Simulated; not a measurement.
Ag started on a Pb site in rocksalt PbSe, 64 atoms, charge +1

Method: DFT, PBEsol, PAW, plane waves.

Command:

```sh
dft run in.yaml --threads 8 --pin off --max-ram 118750MiB --runs-dir r --events-out ev --progress --plain --backend cuda --devices 0, --max-vram 170GiB
```

The input less its lattice and atoms:

```yaml
crystal:
  symmetry: { detect: false }
kpoints:
  mp_grid: { grid: [1, 1, 1], shift: [0.25, 0.25, 0.25] }
hamiltonian:
  xc: pbesol
total_charge: 1
scf:
  occupations: { method: fermi_dirac, width: 0.01 }
relax:
  f_tol: 0.03
  max_steps: 80
  escape_saddle: false
  adjacent_minimum: "off"
output:
  forces: true
  eigenvalues: true
  populations: true
  charged_corrections: { epsilon: 210 }
```

Start:

```xyz
64
Lattice="12.2000 0.0000 0.0000 0.0000 12.2000 0.0000 0.0000 0.0000 12.2000" Properties=species:S:1:pos:R:3 pbc="T T T"
Se    3.0860   12.1972    0.0055
Se    3.0245   12.1875    6.0853
Se    3.0097    6.0903   12.1980
Se    3.0663    6.1080    6.0779
Se    9.1469   12.1778    0.0095
Se    9.1304    0.0148    6.0659
Se    9.1780    6.0706    0.0002
Se    9.1470    6.1037    6.1138
Se   12.1903    3.0698    0.0556
Se    0.0122    3.0359    6.0609
Se   12.1754    9.1358   12.1996
Se    0.0006    9.1562    6.0882
Se    6.0913    3.0681   12.1635
Se    6.1058    3.0611    6.0794
Se    6.0887    9.1543   12.1953
Se    6.1090    9.1592    6.1155
Se   12.1965   12.1987    3.0536
Se   12.1921    0.0115    9.1527
Se    0.0323    6.1428    3.0469
Se   12.1954    6.0926    9.1725
Se    6.0674    0.0001    3.0644
Se    6.1138   12.1829    9.1562
Se    6.1063    6.0828    3.0746
Se    6.1089    6.0789    9.1341
Se    3.0271    3.0271    3.0546
Se    3.0476    3.0698    9.1582
Se    3.0437    9.1706    3.0627
Se    3.0471    9.1816    9.1356
Se    9.1569    3.0431    3.0149
Se    9.1496    3.0583    9.1696
Se    9.1191    9.1436    3.0707
Se    9.1361    9.0975    9.1486
Pb   12.1716    0.0062   12.1827
Pb   12.1851   12.1983    6.1021
Pb   12.1855    6.0816    0.0129
Pb   12.1750    6.1058    6.1014
Pb    6.0928   12.1980   12.1921
Pb    6.1190    0.0026    6.0956
Pb    6.0905    6.0873    0.0017
Pb    3.0484    3.0372   12.1848
Pb    3.0508    3.0459    6.1117
Pb    3.0704    9.1455    0.0396
Pb    3.0661    9.1278    6.1130
Pb    9.1331    3.0184    0.0237
Pb    9.1701    3.0513    6.0947
Pb    9.1598    9.1534    0.0077
Pb    9.1607    9.1687    6.0915
Pb    3.0524   12.1941    3.0503
Pb    3.0579    0.0048    9.1616
Pb    3.0590    6.1056    3.0318
Pb    3.0759    6.1156    9.1309
Pb    9.1476    0.0036    3.0456
Pb    9.1270   12.1961    9.1241
Pb    9.1355    6.1141    3.0685
Pb    9.1425    6.0806    9.1803
Pb   12.1851    3.0736    3.0326
Pb   12.1902    3.0239    9.1006
Pb   12.1873    9.1484    3.0407
Pb   12.1948    9.1307    9.1505
Pb    6.0788    3.0585    3.0946
Pb    6.1445    3.0335    9.1761
Pb    6.1151    9.1559    3.0391
Pb    6.1032    9.1724    9.1577
Ag    6.0893    6.1027    6.1081
```

Steps:

```tsv
step	energy less the first (eV)	largest force component (eV/Å)
start	0.000	0.339
1	-0.192	0.166
2	-0.249	0.013
3	-0.249	0.013
```

A structure on the way, about -0.19 eV from the start:

```
Se Pb Ag
1.0
    12.20000    0.00000    0.00000
     0.00000   12.20000    0.00000
     0.00000    0.00000   12.20000
Se Pb Ag
32 31 1
Direct
  0.24951 0.99892 0.99861
  0.25116 0.00126 0.50053
  0.25255 0.50095 0.00135
  0.26019 0.50120 0.50216
  0.75052 0.00073 0.00014
  0.74929 0.99960 0.50176
  0.74820 0.50105 0.99979
  0.74112 0.49916 0.49784
  0.99910 0.24932 0.99835
  0.99980 0.25145 0.50291
  0.00042 0.75031 0.00057
  0.99980 0.74865 0.50018
  0.49978 0.25067 0.99903
  0.50006 0.25934 0.49925
  0.49924 0.74942 0.00060
  0.49861 0.74036 0.49893
  0.99827 0.99852 0.25001
  0.00093 0.00041 0.74962
  0.99866 0.49817 0.25084
  0.00016 0.50084 0.74798
  0.50005 0.99950 0.25097
  0.49984 0.99971 0.74969
  0.50026 0.50094 0.25989
  0.49899 0.49935 0.73996
  0.25062 0.25019 0.24969
  0.24842 0.24937 0.74942
  0.24845 0.74826 0.24821
  0.24978 0.74911 0.74939
  0.74933 0.25007 0.25086
  0.74891 0.24885 0.74846
  0.74976 0.74936 0.25012
  0.75137 0.75239 0.75200
  0.99911 0.99965 0.99948
  0.00235 0.99960 0.49893
  0.00001 0.49872 0.99811
  0.99882 0.50063 0.50011
  0.49834 0.99961 0.00082
  0.49993 0.99922 0.49888
  0.49993 0.49913 0.99957
  0.24907 0.24985 0.99973
  0.25371 0.25382 0.49921
  0.25079 0.74975 0.99994
  0.25356 0.74733 0.50023
  0.74988 0.25134 0.00108
  0.74630 0.25376 0.49984
  0.75152 0.75106 0.99957
  0.74639 0.74556 0.50202
  0.24939 0.00075 0.25051
  0.24927 0.99881 0.74952
  0.25226 0.49820 0.25461
  0.25344 0.49856 0.74798
  0.75063 0.00092 0.25075
  0.75054 0.99951 0.75086
  0.74466 0.49998 0.25308
  0.74650 0.50237 0.74653
  0.00097 0.24752 0.24860
  0.00002 0.24983 0.74928
  0.00030 0.74869 0.25001
  0.00038 0.74894 0.75059
  0.49868 0.25420 0.25542
  0.49897 0.25502 0.74783
  0.49991 0.74743 0.25357
  0.50148 0.74620 0.74629
  0.49886 0.49951 0.50050
```

End:

```xyz
64
Lattice="12.2000 0.0000 0.0000 0.0000 12.2000 0.0000 0.0000 0.0000 12.2000" Properties=species:S:1:pos:R:3 pbc="T T T"
Se    3.0539   12.1939   12.1958
Se    3.0590    0.0001    6.0991
Se    3.0578    6.0958    0.0005
Se    3.1670    6.0981    6.1010
Se    9.1425    0.0064    0.0057
Se    9.1358   12.1967    6.1007
Se    9.1339    6.1022   12.1988
Se    9.0302    6.0967    6.0992
Se   12.1948    3.0552   12.1937
Se   12.1963    3.0587    6.0985
Se    0.0049    9.1443    0.0053
Se   12.1950    9.1372    6.1033
Se    6.0969    3.0597    0.0015
Se    6.0984    3.1671    6.1027
Se    6.1002    9.1365   12.1974
Se    6.0954    9.0302    6.0981
Se   12.1935   12.1930    3.0569
Se    0.0046    0.0044    9.1455
Se   12.1975    6.0974    3.0631
Se   12.1961    6.1011    9.1380
Se    6.0970   12.1994    3.0611
Se    6.0990   12.1964    9.1383
Se    6.0972    6.1002    3.1690
Se    6.0943    6.0976    9.0313
Se    3.0424    3.0439    3.0450
Se    3.0488    3.0495    9.1490
Se    3.0510    9.1484    3.0524
Se    3.0497    9.1485    9.1514
Se    9.1452    3.0470    3.0506
Se    9.1499    3.0523    9.1509
Se    9.1479    9.1479    3.0509
Se    9.1511    9.1529    9.1520
Pb   12.1985   12.1954   12.1980
Pb   12.1988   12.1957    6.1002
Pb   12.1957    6.0977   12.1967
Pb   12.1928    6.0974    6.0970
Pb    6.0979   12.1964   12.1984
Pb    6.0998   12.1977    6.0998
Pb    6.0958    6.0964    0.0031
Pb    3.0528    3.0505    0.0019
Pb    3.0774    3.0790    6.0990
Pb    3.0538    9.1453    0.0012
Pb    3.0783    9.1175    6.1021
Pb    9.1457    3.0558    0.0030
Pb    9.1190    3.0780    6.1034
Pb    9.1471    9.1509   12.1996
Pb    9.1185    9.1186    6.1029
Pb    3.0519    0.0020    3.0541
Pb    3.0533   12.1993    9.1467
Pb    3.0772    6.0965    3.0794
Pb    3.0753    6.0992    9.1192
Pb    9.1457   12.1996    3.0566
Pb    9.1465   12.1982    9.1500
Pb    9.1172    6.1004    3.0800
Pb    9.1172    6.1029    9.1214
Pb    0.0024    3.0497    3.0525
Pb   12.1977    3.0517    9.1441
Pb    0.0010    9.1409    3.0541
Pb   12.1940    9.1479    9.1493
Pb    6.0973    3.0794    3.0838
Pb    6.1016    3.0802    9.1220
Pb    6.1015    9.1197    3.0814
Pb    6.0999    9.1204    9.1229
Ag    6.0879    6.0945    6.1017
```

The calculation finished and met its thresholds.

Time: 5 s of wall time on one NVIDIA GB200 with 8 processor threads, on a host shared with other runs; peak host memory 2.2 GiB.

(1) How much energy did the relaxation gain, and which atom moved most?

The run had no spin, and a state with a moment may lie lower. The one k point has no symmetry partners, which can distort the end along one axis.

## Answers

(1) 0.25 eV in 3 steps, from a start with small random displacements; atom 16 (Se) moved 0.13 Å, the median atom 0.03 Å (drift of the whole cell removed).
